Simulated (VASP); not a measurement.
## LiBr (strained rocksalt), PBE single-point calculation: the unnamed code's output and VASP's

```xyz
2
Lattice="0.0000 2.7396 2.6711 2.7396 0.0000 2.6711 2.7396 2.7396 0.0000" Properties=species:S:1:pos:R:3 pbc="T T T"
Li    0.0000    0.0000    0.0000
Br    2.7396    2.7396    2.6711
```

The unnamed code printed

```
SCF 1 converged in 6 iterations: F = -2990.951305 eV  dr2 = 4.83e-12
  greatest PAW one-centre occupation: 1.000 electrons in one spin orbital (limit 2), on the Li atom at site 0 (counted from 0), in its partial waves of l = 0
NSCF: frozen V_eff on 6 k-points
SCF converged after 6 iterations
Free energy (F): -2990.951305 eV
Harris-Foulkes:  -2990.951305 eV  (|F-HF|=0.00e0)
Internal energy: -2990.951305 eV  (E = F + TS)
E sigma→0 (E₀):  -2990.951305 eV
Fermi energy:    4.954741 eV
--- Per-component energies (eV) ---
  E_band       = -99.382121
  E_kinetic    = 156.104200
  E_local      = -305.227937  (includes V_loc(G=0)·N_el)
  E_nonlocal   = 37.199738
  E_hartree    = 77.740248
  E_xc         = -276.155716
  E_vxc        = -118.595914  (∫ρ·V_xc dr)
  E_paw        = -2267.634269  (= ΣΔE_a)
  E_vpaw       = -24.342710  (= ΣTr[D̂ρ^β])
  E_aug_tail   = 0.000017  (compensation charges beyond the density's cutoff)
  E_ewald      = -412.977586
  E_smearing   = -0.000000  (= −TS)
  E_closure    = -0.000000  (closes the sum)
  Σ components = -2990.951305   (vs F -2990.951305, Δ=0.00e0)
--- Forces (eV/Å), atoms counted from 1 ---
  atom   1  Li     0.00000000     0.00000000    -0.00000000
  atom   2  Br     0.00000000     0.00000000     0.00000000
  max |Σ_I F_I| component: 6.31e-30 eV/Å
--- Stress (GPa, compression-positive) ---
        0.957974       0.000000       0.000000
        0.000000       0.957974       0.000000
        0.000000      -0.000000       1.817598
  P = ⅓ Tr σ = 1.2445 GPa (12.445 kbar)
--- Band table (eV; the first three rows and the last of 59) ---
  k-point 0: bands = ["-41.9581", "-11.1907", "2.3161", "2.3986", "2.3986", "7.4788", "12.8508", "12.8508", "13.0568"]
  k-point 1: bands = ["-41.9579", "-11.1217", "1.7527", "2.3113", "2.3435", "8.0109", "12.1807", "12.6312", "12.8845"]
  k-point 2: bands = ["-41.9575", "-10.9464", "0.6060", "2.2182", "2.2296", "8.4493", "11.4877", "11.7304", "12.2809"]
  k-point 58: bands = ["-41.9564", "-10.4331", "-0.6806", "1.1053", "1.1053", "8.6402", "9.3545", "14.5472", "14.9575"]
```

The two codes use different PAW datasets and cutoffs. VASP's cell holds 10 valence electrons and the unnamed code's 10. The unnamed code's stress includes a Pulay correction; VASP's doesn't.

What does VASP give for the same cell and level of theory?

gap between bands v and c 5.09 eV; least direct gap 5.09 eV; pressure 1.2 GPa.

From OUTCAR

```
k-points           NKPTS =     59   k-points in BZ     NKDIM =     59   number of bands    NBANDS=     12

   NELECT =      10.0000    total number of electrons

   dimension x,y,z NGX =    28 NGY =   28 NGZ =   30
   dimension x,y,z NGXF=    56 NGYF=   56 NGZF=   60

  energy-cutoff  :      520.00
  volume of cell :       40.09
      direct lattice vectors                 reciprocal lattice vectors
     0.000000000  2.739565047  2.671075921    -0.182510724  0.182510724  0.187190486
     2.739565047  0.000000000  2.671075921     0.182510724 -0.182510724  0.187190486
     2.739565047  2.739565047  0.000000000     0.182510724  0.182510724 -0.187190486

 k-points in reciprocal lattice and weights: KPOINTS created by Atomic Simulation Env
   0.00000000  0.00000000  0.00000000       0.002
   0.12500000  0.00000000  0.00000000       0.016
   0.25000000  0.00000000  0.00000000       0.016
   0.37500000  0.00000000  0.00000000       0.016
   0.50000000  0.00000000  0.00000000       0.008
   0.12500000  0.12500000  0.00000000       0.004
   0.25000000  0.12500000  0.00000000       0.016
   0.37500000  0.12500000  0.00000000       0.016
   ...

 E-fermi :   1.0733

 k-point     1 :       0.0000    0.0000    0.0000
  band No.  band energies     occupation
      1     -43.7715      2.00000
      2     -12.9840      2.00000
      3       0.5217      2.00000
      4       0.6043      2.00000
      5       0.6043      2.00000
      6       5.6954      0.00000
      7      11.0425      0.00000
      8      11.0425      0.00000
      9      11.2483      0.00000
     10      12.8198      0.00000
     11      12.8198      0.00000
     12      13.3367      0.00000

 k-point     2 :       0.1250    0.0000    0.0000
  band No.  band energies     occupation
      1     -43.7714      2.00000
      2     -12.9150      2.00000
      3      -0.0405      2.00000
      4       0.5169      2.00000
      5       0.5491      2.00000
      6       6.2247      0.00000
      7      10.3789      0.00000
      8      10.8274      0.00000
      9      11.0798      0.00000
     10      12.0059      0.00000
     11      12.1390      0.00000
     12      13.3644      0.00000

 k-point     3 :       0.2500    0.0000    0.0000
  band No.  band energies     occupation
      1     -43.7709      2.00000
      2     -12.7396      2.00000
      3      -1.1860      2.00000
      4       0.4239      2.00000
      5       0.4353      2.00000
      6       6.6565      0.00000
      7       9.6867      0.00000
      8       9.9296      0.00000
      9      10.4855      0.00000
     10      13.0111      0.00000
     11      13.0192      0.00000
     12      13.7495      0.00000

 k-point     4 :       0.3750    0.0000    0.0000
  band No.  band energies     occupation
      1     -43.7705      2.00000
      2     -12.5499      2.00000
      3      -2.1107      2.00000
      4       0.3086      2.00000
      5       0.3623      2.00000
      6       6.3890      0.00000
      7       8.8741      0.00000
      8       9.0869      0.00000
      9      11.8735      0.00000
     10      14.2226      0.00000
     11      14.7717      0.00000
     12      14.8778      0.00000

 k-point     5 :       0.5000    0.0000    0.0000
  band No.  band energies     occupation
      1     -43.7703      2.00000
      2     -12.4665      2.00000
      3      -2.4582      2.00000
      4       0.2634      2.00000
      5       0.3341      2.00000
      6       6.2190      0.00000
      7       8.5955      0.00000
      8       8.7932      0.00000
      9      12.7215      0.00000
     10      14.7892      0.00000
     11      16.3620      0.00000
     12      16.6444      0.00000

 k-point     6 :       0.1250    0.1250    0.0000
  band No.  band energies     occupation
      1     -43.7713      2.00000
      2     -12.8885      2.00000
      3      -0.0167      2.00000
      4       0.3824      2.00000
      5       0.3824      2.00000
      6       6.5243      0.00000
      7      10.1627      0.00000
      8      10.6171      0.00000
      9      11.0767      0.00000
     10      11.0767      0.00000
     11      13.8611      0.00000
     12      13.8612      0.00000

 k-point     7 :       0.2500    0.1250    0.0000
  band No.  band energies     occupation
      1     -43.7709      2.00000
      2     -12.7442      2.00000
      3      -0.8972      2.00000
      4       0.1856      2.00000
      5       0.2760      2.00000
      6       7.2493      0.00000
      7       9.4576      0.00000
      8       9.6237      0.00000
      9      10.6543      0.00000
     10      11.7985      0.00000
     11      13.9868      0.00000
     12      14.6378      0.00000

 ...

  Total        0.2287750      0.2287750      0.4459262      0.0000000     -0.0000000     -0.0000000
  in kB        9.1419687      9.1419687     17.8194423      0.0000000     -0.0000000     -0.0000000
  external PRESSURE =      12.0344599 kB  Pullay stress =       0.0000000 kB

 POSITION                                       TOTAL-FORCE (eV/Angst)
 -----------------------------------------------------------------------------------
      0.00000      0.00000      0.00000         0.000000     -0.000000      0.000000
      2.73957      2.73957      2.67108        -0.000000      0.000000      0.000000
 -----------------------------------------------------------------------------------
    total drift:                                0.000000      0.000000      0.000000

  FREE ENERGIE OF THE ION-ELECTRON SYSTEM (eV)
  ---------------------------------------------------
  free  energy   TOTEN  =        -6.6362869188 eV

  energy  without entropy=       -6.6362869188  energy(sigma->0) =       -6.63628692
```

Time and hardware: the PBE single point behind this (2 atoms in its input) took 26 s on one MPI rank of Intel Xeon Platinum 8488C. The command was `mpirun -np 1 vasp_std`. The host was shared with other jobs, which can slow a run.
